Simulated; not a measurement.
# AlCo (Pm-3m): modes against uniaxial strain along [110]

Aim: how do the optical modes of AlCo (Pm-3m) shift and split under this strain?

Program: an electronic-structure code. Level of theory: DFT LDA, scalar-relativistic, plane waves, PAW; PAW set soft_1. Results are calculated unless marked as measured.

### Step 1. Set-up

The structure is cubic, space group Pm-3m (No. 221). The conventional cell has a = 2.819 Å, b = 2.819 Å, c = 2.819 Å, α = 90.00°, β = 90.00°, γ = 90.00°. Al has 8 Co at 2.44 Å nearest. Nearest to Co lie 8 Al at 2.44 Å. Farther neighbours are not listed.

### Step 2. Bringing the structure to rest

The cell and atoms are relaxed, since residual forces and stress would shift the frequencies.

input.yaml

```yaml
crystal:
  lattice:
    - [2.81940321, 0.0, 0.0]
    - [0.0, 2.81940321, 0.0]
    - [0.0, 0.0, 2.81940321]
  atoms:
    - { symbol: Al, position: [0.0, 0.0, 0.0] }
    - { symbol: Co, position: [0.5, 0.5, 0.5] }
kpoints:
  mp_grid: { grid: [14, 14, 14] }
hamiltonian:
  xc: lda
  pseudopotentials: { kind: paw, paw: { folder: soft_1 }, xc_functional: pbe }
scf:
  occupations: { method: gaussian, width: 0.1 }
output:
  forces: true
  stress: true
  eigenvalues: true
  write_density: true
  write_potential: true
  elf: true
  volumetric_format: npy
relax:
  adjacent_minimum: "off"
  f_tol: 0.005
  max_steps: 80
  cell: { stress_tol: 0.05 }
```

The run is started by

```bash
$ dft run input.yaml --threads 4 --pin off --max-ram 10240MiB --backend cpu --events-out ev --progress --plain --runs-dir out
```

Numbers of over 12 decimals in the logs are rounded to 6 here.

Output:

```text
Engine: dft, aarch64-unknown-linux-gnu
Pseudopotentials: kind: paw
Pseudopotential: Al, paw, valence charge 3, recommended cutoff 420 eV (normal), soft_1/Al.paw
Pseudopotential: Co, paw, valence charge 17, recommended cutoff 420 eV (normal), soft_1/Co.paw
Functional definition: SPW92
  exchange = slater_x
  correlation = pw_c
Crystal: 2 atoms, lattice volume = 22.412 Å³
Basis set: ecut = 420 eV, 461 PW (Γ)
Bands: 14, of which v1, the nominal top of the filled ones, is band 10 counted from 1 (9 counted from 0)
Symmetry: 48 space group operations
Space group: Pm-3m (ITA 221), of the structure as read, at distance tolerance 2.8e-5 Å
k-points: 120 of 2744
Non-local potential: Al, projectors of the file, l = 0: 2, l = 1: 2, l = 2: 1
Non-local potential: Co, projectors of the file, l = 0: 3, l = 1: 2, l = 2: 3, l = 3: 1
PAW form: soft (Blöchl's): semilocal exchange-correlation on the pseudo side does not see the compensation charge
PAW frozen core: Al, regenerated for the run's functional, and the local potential with it (the file was generated under x = pbe(κ = 0.804, μ = 0.219515), c = pbe(β = 0.066725))
PAW frozen core: Co, regenerated for the run's functional, and the local potential with it (the file was generated under x = pbe(κ = 0.804, μ = 0.219515), c = pbe(β = 0.066725))
PAW one-centre angular grid: Al, 110 points (default); XC on 64 Gauss nodes
PAW one-centre angular grid: Co, 590 points (default); XC on 64 Gauss nodes
Initial density: superposition of atomic densities (chi_scale 0.1, normalization cell, long waves kept (reshape's long-wave potential 0.00 eV rms))
Initial wavefunctions: pseudopotential atomic-orbital guess
Functional: x = slater, c = lda
SCF iter   1: F=—  HF=-5577.255179 eV  |F-HF|=—  |Δ(HF+E_count)|=         —  Δρ=7.40e-2  dr2=1.09e0  ethr=3.10e-3  ⟨swp⟩=4.1  Hψ=7760  notcnv=0
preconditioner: auto → none  [metal: Δε(μ)=0.064 eV  Ē_g=8.739 eV  σ=0.100 eV  W_gap=0.34  n_scr=6 (ndim 8)  ℏωp=27.2 eV  f_vac=0.000  D(μ)=0.67/eV (n_scr^D=6)  sad-step TF]
SCF iter   2: F=—  HF=-5577.217112 eV  |F-HF|=—  |Δ(HF+E_count)|=   3.81e-2  Δρ=8.07e-2  dr2=1.30e0  ethr=3.10e-3  ⟨swp⟩=1.0  Hψ=2643  notcnv=0
SCF iter   3: F=—  HF=-5577.003585 eV  |F-HF|=—  |Δ(HF+E_count)|=   2.14e-1  Δρ=1.52e-2  dr2=4.54e-2  ethr=3.10e-3  ⟨swp⟩=2.5  Hψ=2603  notcnv=0
SCF iter   4: F=—  HF=-5576.994832 eV  |F-HF|=—  |Δ(HF+E_count)|=   8.75e-3  Δρ=4.02e-3  dr2=2.88e-3  ethr=2.27e-4  ⟨swp⟩=1.2  Hψ=2591  notcnv=0  defer=8
SCF iter   5: F=—  HF=-5576.994220 eV  |F-HF|=—  |Δ(HF+E_count)|=   6.12e-4  Δρ=3.02e-4  dr2=2.13e-5  ethr=1.44e-5  ⟨swp⟩=1.7  Hψ=2010  notcnv=0  defer=8
SCF iter   6: F=—  HF=-5576.994206 eV  |F-HF|=—  |Δ(HF+E_count)|=   1.37e-5  Δρ=2.06e-5  dr2=4.89e-8  ethr=5.00e-10  ⟨swp⟩=7.4  Hψ=12468  notcnv=0
SCF iter   7: F=-5576.994206 eV  HF=-5576.994206 eV  |F-HF|=2.57e-9  |Δ(HF+E_count)|=   4.98e-8  Δρ=4.09e-6  dr2=2.21e-9  ethr=2.44e-10  ⟨swp⟩=6.4  Hψ=8182  notcnv=0
SCF 1 converged in 7 iterations: F = -5576.994206 eV  dr2 = 2.21e-9
  greatest PAW one-centre occupation: 1.001 electrons in one spin orbital (limit 2), on the Co atom at site 1 (counted from 0), in its partial waves of l = 1
relax step   1: F+E_penalty+E_count = -5576.99420601 eV  Δ(F+E_penalty+E_count) = +0.000e0 eV  max|allowed force component| = 3.037e-29 eV/Å  Δτ_max = 0.0000 Å  P = -5.424 GPa  Ω = 22.412 Å³  (7 SCF iters, dr2 threshold 1.00e-7 eV, accepted)
Crystal: 2 atoms, lattice volume = 22.068 Å³
Basis set: ecut = 420 eV, 437 PW (Γ)
Initial density: handed on by an earlier stage of this run
Initial wavefunctions: those handed on with the density
iter 1 solved again at ethr=1.78e-6 eV; its pass at ethr=3.10e-3 eV (dr2=3.55e-4 eV) is discarded
SCF iter   1: F=—  HF=-5577.002968 eV  |F-HF|=—  |Δ(HF+E_count)|=         —  Δρ=1.43e-3  dr2=3.00e-4  ethr=1.78e-6  ⟨swp⟩=1.1  Hψ=9980  notcnv=0
preconditioner: auto → none  [metal: Δε(μ)=0.080 eV  Ē_g=8.612 eV  σ=0.100 eV  W_gap=0.40  n_scr=6 (ndim 8)  ℏωp=27.4 eV  f_vac=0.000  D(μ)=0.62/eV (n_scr^D=6)]
SCF iter   2: F=—  HF=-5577.002883 eV  |F-HF|=—  |Δ(HF+E_count)|=   8.50e-5  Δρ=3.52e-4  dr2=1.62e-5  ethr=1.50e-6  ⟨swp⟩=1.1  Hψ=1738  notcnv=0
SCF iter   3: F=—  HF=-5577.002865 eV  |F-HF|=—  |Δ(HF+E_count)|=   1.79e-5  Δρ=6.68e-5  dr2=5.45e-7  ethr=8.10e-8  ⟨swp⟩=2.3  Hψ=2373  notcnv=0
iter 4 did not close the SCF: its close was put off for the readings that it lacked (scf_convergence_deferred on its scf_iter line)
SCF iter   4: F=-5577.002865 eV  HF=-5577.002865 eV  |F-HF|=6.35e-8  |Δ(HF+E_count)|=   3.72e-7  Δρ=3.00e-5  dr2=1.08e-7  ethr=2.73e-9  ⟨swp⟩=2.0  Hψ=2814  notcnv=0
iter 5 did not close the SCF: its close was put off for the readings that it lacked (scf_convergence_deferred on its scf_iter line)
SCF iter   5: F=-5577.002865 eV  HF=-5577.002865 eV  |F-HF|=4.55e-12  |Δ(HF+E_count)|=   7.33e-9  Δρ=6.00e-7  dr2=3.57e-11  ethr=5.40e-10  ⟨swp⟩=1.3  Hψ=1830  notcnv=0
SCF iter   6: F=-5577.002865 eV  HF=-5577.002865 eV  |F-HF|=0.00e0  |Δ(HF+E_count)|=  1.82e-12  Δρ=1.02e-7  dr2=9.86e-13  ethr=1.00e-12  ⟨swp⟩=3.8  Hψ=7742  notcnv=0
SCF 2 converged in 6 iterations: F = -5577.002865 eV  dr2 = 9.86e-13
relax step   2: F+E_penalty+E_count = -5577.00286466 eV  Δ(F+E_penalty+E_count) = -8.659e-3 eV  max|allowed force component| = 1.242e-29 eV/Å  Δτ_max = 0.0000 Å  P = -2.468 GPa  Ω = 22.068 Å³  energy of the carried Pulay correction = +1.437e-4 eV  (6 SCF iters, dr2 threshold 2.00e-7 eV, accepted)
Crystal: 2 atoms, lattice volume = 21.788 Å³
iter 1 solved again at ethr=1.01e-6 eV; its pass at ethr=3.10e-3 eV (dr2=2.01e-4 eV) is discarded
SCF iter   1: F=—  HF=-5577.005128 eV  |F-HF|=—  |Δ(HF+E_count)|=         —  Δρ=1.18e-3  dr2=2.04e-4  ethr=1.01e-6  ⟨swp⟩=2.0  Hψ=9962  notcnv=0
preconditioner: auto → none  [metal: Δε(μ)=0.082 eV  Ē_g=8.710 eV  σ=0.100 eV  W_gap=0.41  n_scr=6 (ndim 8)  ℏωp=27.6 eV  f_vac=0.000  D(μ)=0.60/eV (n_scr^D=0)]
SCF iter   2: F=—  HF=-5577.005070 eV  |F-HF|=—  |Δ(HF+E_count)|=   5.83e-5  Δρ=2.96e-4  dr2=1.14e-5  ethr=1.01e-6  ⟨swp⟩=1.1  Hψ=1747  notcnv=0
SCF iter   3: F=—  HF=-5577.005057 eV  |F-HF|=—  |Δ(HF+E_count)|=   1.31e-5  Δρ=5.46e-5  dr2=3.56e-7  ethr=5.70e-8  ⟨swp⟩=2.3  Hψ=2368  notcnv=0
iter 4 did not close the SCF: its close was put off for the readings that it lacked (scf_convergence_deferred on its scf_iter line)
SCF iter   4: F=-5577.005057 eV  HF=-5577.005057 eV  |F-HF|=4.41e-8  |Δ(HF+E_count)|=   2.23e-7  Δρ=2.51e-5  dr2=7.43e-8  ethr=1.78e-9  ⟨swp⟩=2.0  Hψ=2851  notcnv=0
iter 5 did not close the SCF: its close was put off for the readings that it lacked (scf_convergence_deferred on its scf_iter line)
SCF iter   5: F=-5577.005057 eV  HF=-5577.005057 eV  |F-HF|=6.37e-12  |Δ(HF+E_count)|=   5.30e-9  Δρ=3.33e-7  dr2=9.77e-12  ethr=3.72e-10  ⟨swp⟩=1.4  Hψ=1885  notcnv=0
SCF iter   6: F=-5577.005057 eV  HF=-5577.005057 eV  |F-HF|=9.09e-13  |Δ(HF+E_count)|=  2.18e-11  Δρ=5.46e-8  dr2=2.63e-13  ethr=1.00e-12  ⟨swp⟩=3.9  Hψ=7410  notcnv=0
SCF 3 converged in 6 iterations: F = -5577.005057 eV  dr2 = 2.63e-13
  greatest PAW one-centre occupation: 1.002 electrons in one spin orbital (limit 2), on the Co atom at site 1 (counted from 0), in its partial waves of l = 1
relax step   3: F+E_penalty+E_count = -5577.00505673 eV  Δ(F+E_penalty+E_count) = -2.192e-3 eV  max|allowed force component| = 4.257e-30 eV/Å  Δτ_max = 0.0000 Å  P = +0.118 GPa  Ω = 21.788 Å³  energy of the carried Pulay correction = +2.619e-4 eV  (6 SCF iters, dr2 threshold 2.00e-7 eV, accepted)
[...]
relax step   4: F+E_penalty+E_count = -5577.00505590 eV  Δ(F+E_penalty+E_count) = +8.346e-7 eV  max|allowed force component| = 3.944e-30 eV/Å  Δτ_max = 0.0000 Å  P = -0.002 GPa  Ω = 21.801 Å³  energy of the carried Pulay correction = +2.566e-4 eV  (6 SCF iters, accepted)
Initial wavefunctions: pseudopotential atomic-orbital guess (no wavefunctions were taken with the density)
iter 1 solved again at ethr=1.79e-8 eV; its pass at ethr=3.10e-3 eV (dr2=3.59e-6 eV) is discarded
SCF iter   1: F=—  HF=-5577.004829 eV  |F-HF|=—  |Δ(HF+E_count)|=         —  Δρ=3.56e-5  dr2=3.60e-8  ethr=1.79e-8  ⟨swp⟩=3.0  Hψ=12700  notcnv=0
SCF iter   2: F=—  HF=-5577.004830 eV  |F-HF|=—  |Δ(HF+E_count)|=   1.25e-6  Δρ=1.62e-5  dr2=6.28e-9  ethr=1.80e-10  ⟨swp⟩=2.3  Hψ=2653  notcnv=0
SCF iter   3: F=—  HF=-5577.004830 eV  |F-HF|=—  |Δ(HF+E_count)|=   8.83e-9  Δρ=3.16e-6  dr2=6.00e-10  ethr=3.14e-11  ⟨swp⟩=1.0  Hψ=1680  notcnv=0
iter 4 did not close the SCF: its close was put off for the readings that it lacked (scf_convergence_deferred on its scf_iter line)
SCF iter   4: F=-5577.004830 eV  HF=-5577.004830 eV  |F-HF|=5.46e-12  |Δ(HF+E_count)|=  1.10e-10  Δρ=2.31e-7  dr2=6.86e-12  ethr=3.00e-12  ⟨swp⟩=2.0  Hψ=2258  notcnv=0
iter 5 did not close the SCF: its close was put off for the readings that it lacked (scf_convergence_deferred on its scf_iter line)
SCF iter   5: F=-5577.004830 eV  HF=-5577.004830 eV  |F-HF|=9.09e-13  |Δ(HF+E_count)|=    0.00e0  Δρ=6.14e-9  dr2=2.05e-15  ethr=1.00e-12  ⟨swp⟩=1.0  Hψ=1680  notcnv=0
iter 6 did not close the SCF: its close was put off for the readings that it lacked (scf_convergence_deferred on its scf_iter line)
SCF iter   6: F=-5577.004830 eV  HF=-5577.004830 eV  |F-HF|=1.82e-12  |Δ(HF+E_count)|=  1.82e-12  Δρ=7.41e-10  dr2=1.05e-16  ethr=1.00e-12  ⟨swp⟩=1.0  Hψ=1680  notcnv=0
iter 7 did not close the SCF: its close was put off for the readings that it lacked (scf_convergence_deferred on its scf_iter line)
SCF iter   7: F=-5577.004830 eV  HF=-5577.004830 eV  |F-HF|=0.00e0  |Δ(HF+E_count)|=  1.82e-12  Δρ=4.77e-10  dr2=3.15e-17  ethr=1.00e-12  ⟨swp⟩=1.0  Hψ=1680  notcnv=0
SCF iter   8: F=-5577.004830 eV  HF=-5577.004830 eV  |F-HF|=1.82e-12  |Δ(HF+E_count)|=    0.00e0  Δρ=1.48e-10  dr2=2.95e-18  ethr=1.00e-12  ⟨swp⟩=1.4  Hψ=4086  notcnv=0
SCF 5 converged in 8 iterations: F = -5577.004830 eV  dr2 = 2.95e-18
relax step   5: F+E_penalty+E_count = -5577.00482989 eV  Δ(F+E_penalty+E_count) = +2.260e-4 eV  max|allowed force component| = 5.259e-30 eV/Å  Δτ_max = 0.0000 Å  P = -0.015 GPa  Ω = 21.801 Å³  stress off target by 1.51e-2 GPa  SCF on the basis re-selected at this cell (its energy is not comparable with the rows above)  (8 SCF iters)
basis re-selected at this cell: Δ(F+E_penalty+E_count) = +2.260e-4 eV, ΔP = -0.013 GPa vs the last step (what re-selecting the basis moved, of the pressure what is left beyond the Pulay correction that the steps carried, after the strain that the cell walked since its last selection, with what the two solves' SCF thresholds leave and, on support functions, any second-order correction that the steps lacked; it is no m [...]
SCF converged after 8 iterations
Free energy (F): -5577.004830 eV
Harris-Foulkes:  -5577.004830 eV  (|F-HF|=1.82e-12)
Internal energy: -5577.001838 eV  (E = F + TS)
E sigma→0 (E₀):  -5577.003334 eV
Entropy (-TS):   -0.002992 eV (-1.496 meV/atom)
Fermi energy:    15.200696 eV
--- Per-component energies (eV) ---
  E_band       = -268.548143
  E_kinetic    = 324.806637
  E_local      = -3423.717579  (includes V_loc(G=0)·N_el)
  E_nonlocal   = 453.783121
  E_hartree    = 1549.069762
  E_xc         = -132.470001
  E_vxc        = -152.299938  (∫ρ·V_xc dr)
  E_paw        = -1958.991086  (= ΣΔE_a)
  E_vpaw       = -569.259873  (= ΣTr[D̂ρ^β])
  E_aug_tail   = -0.000035  (compensation charges beyond the density's cutoff)
  E_ewald      = -2389.956625
  E_core_change = 0.473968  (= ΣΔE_core)
  E_smearing   = -0.002992  (= −TS)
  E_closure    = 0.000000  (closes the sum)
  Σ components = -5577.004830   (vs F -5577.004830, Δ=0.00e0)
--- Forces (eV/Å), atoms counted from 1 ---
  atom   1  Al    -0.00000000     0.00000000     0.00000000
  atom   2  Co    -0.00000000     0.00000000     0.00000000
  max |Σ_I F_I| component: 1.47e-29 eV/Å
--- Stress (GPa, compression-positive) ---
       -0.015065       0.000000       0.000000
        0.000000      -0.015065       0.000000
        0.000000       0.000000      -0.015065
  P = ⅓ Tr σ = -0.0151 GPa (-0.151 kbar)
--- Band table (eV; the first three rows and the last of 120) ---
  k-point 0: bands = [... 6 lower, 11.9116, 14.3150, 14.3150, 14.3150, 21.4217, 21.4217, 21.4217, 24.2158]
  k-point 1: bands = [... 6 lower, 11.9407, 14.2575, 14.2575, 14.3212, 20.4775, 21.5627, 21.5627, 24.1954]
  k-point 2: bands = [... 6 lower, 12.0233, 14.1040, 14.1040, 14.3387, 18.9048, 21.9677, 21.9677, 24.1357]
  k-point 119: bands = [... 6 lower, 10.9860, 14.9474, 14.9474, 17.5805, 17.5805, 17.5805, 19.7673, 20.9349]
--- Relaxed structure (4 steps of the walk, 4 accepted, 1 SCFs on fresh bases) ---
  F+E_penalty+E_count = -5577.00482989 eV   max|allowed force component| = 5.259e-30 eV/Å   (the final SCF, on the basis selected at the relaxed cell)
  cell:  # Å, volume = 21.8008 Å³
    - [2.793558, 0, 0]
    - [0, 2.793558, 0]
    - [0, 0, 2.793558]
  atoms:
    - { symbol: Al, position: [0, 0, 0] }
    - { symbol: Co, position: [0.500000, 0.500000, 0.500000] }
```

The job ended after 3 s (4 threads of Arm Neoverse V2, shared host; peak memory 0.33 GiB; 10 s of CPU time).

This run has no spin polarisation, although Co can carry a moment.

Step by step:

```csv
step,energy less that of the first step (eV),largest force component (eV/Å),pressure (GPa),volume (Å³)
1,0.0000,0.0000,-5.42,22.41
2,-0.0087,0.0000,-2.47,22.07
3,-0.0109,0.0000,0.12,21.79
4,-0.0108,0.0000,0.00,21.80
5*,-0.0106,0.0000,-0.02,21.80
```

Relaxation steps marked * repeat the geometry before them on a plane-wave basis chosen anew for their cell, so energy and pressure can jump there.

The run keeps the 48 symmetry operations that it works with, so distortions that break them were not tested.

```csv
"conventional cell, symmetrised",before,after,change
a (Å),2.819,2.794,-0.9 %
b (Å),2.819,2.794,-0.9 %
c (Å),2.819,2.794,-0.9 %
volume (Å³/atom),11.21,10.90,-2.7 %
```

Final coordinates:

```cif
data_structure
_symmetry_space_group_name_H-M 'P 1'
_symmetry_Int_Tables_number 1
_cell_length_a 2.7936
_cell_length_b 2.7936
_cell_length_c 2.7936
_cell_angle_alpha 90.000
_cell_angle_beta 90.000
_cell_angle_gamma 90.000
_cell_volume 21.80
loop_
_atom_site_label
_atom_site_type_symbol
_atom_site_fract_x
_atom_site_fract_y
_atom_site_fract_z
_atom_site_occupancy
Al1 Al 0.00000 0.00000 0.00000 1
Co2 Co 0.50000 0.50000 0.50000 1
```

This step gave:

```
pressure          : -0.01506 GPa
volume per atom   : 10.90 Å³
gap on the k-mesh : 0 eV
```

ELF in the ac plane at fractional y = 0.000, with atoms of Al within 0.2 Å of it. It is the smooth field of the valence electrons, not physical close to the nuclei.

Ten even steps from '_' (0.00) to '@' (0.57):
```
::____::**%%%%%%%%%%**::____
____..==##%%%%%%%%%%##==..__
..::==##%%%%%%%%%%%%%%##==::
++**##%%%%%%%%##%%%%%%%%##**
%%%%%%%%%%%%######%%%%%%%%%%
%%%%%%%%%%##########%%%%%%%%
%%%%%%%%##############%%%%%%
%%%%%%%%%%##########%%%%%%%%
%%%%%%%%%%%%######%%%%%%%%%%
++**##%%%%%%%%##%%%%%%%%##**
..::==##%%%%%%%%%%%%%%##==::
____..==##%%%%%%%%%%##==..__
::____::**%%%%%%%%%%**::____
@@::__..++%%%%%%%%%%++..__::
```
Columns run along a (2.8 Å), rows up along c (2.8 Å). Atoms in or near the plane, at fractional coordinates: Al at (0.00, 0.00).

Valence density in the ac plane at fractional y = 0.000, with atoms of Al within 0.2 Å of it. It is the smooth field of the valence electrons, not physical close to the nuclei.

Ten even steps from '_' (0.05 e/Å³) to '@' (0.30 e/Å³):
```
____..==##%%######%%##==..__
....--**##%%%%##%%%%##**--..
--==**##%%%%%%%%%%%%%%##**==
**####%%%%%%%%%%%%%%%%%%####
##%%%%%%%%@@@@@@@@@@%%%%%%%%
####%%%%%%@@@@@@@@@@%%%%%%##
######%%%%@@@@@@@@@@%%%%####
####%%%%%%@@@@@@@@@@%%%%%%##
##%%%%%%%%@@@@@@@@@@%%%%%%%%
**####%%%%%%%%%%%%%%%%%%####
--==**##%%%%%%%%%%%%%%##**==
....--**##%%%%##%%%%##**--..
____..==##%%######%%##==..__
____..--**##########**--..__
```
Columns run along a (2.8 Å), rows up along c (2.8 Å). Atoms in or near the plane, at fractional coordinates: Al at (0.00, 0.00).

Electrostatic potential energy in the ac plane at fractional y = 0.000, with atoms of Al within 0.2 Å of it. With pseudopotentials it is smooth inside the atoms' cores, unlike the true potential.

Ten even steps from '0' (-2 eV) to '9' (26 eV):
```
99400355530049
54101456541014
00013566653100
00135566655310
33455666665543
55566666666655
55666666666665
55566666666655
33455666665543
00135566655310
00013566653100
54101456541014
99400355530049
99500355530059
```
Columns run along a (2.8 Å; values clipped at the 3rd and 97th percentile), rows up along c (2.8 Å). Atoms in or near the plane, at fractional coordinates: Al at (0.00, 0.00).

In this step the volume went from 11.21 to 10.90 Å³/atom.

(Continued in part 2 of 3.)

[Logs are printed without paths, hosts, clocks, repeated set-up lines and the standing remarks that a program may print on its own settings, such as how far it seeks lower states.]

[Hosts, paths, dates, database ids (printed as entryN), source tags and the programs' standing remarks are cut or masked in the printed files.]
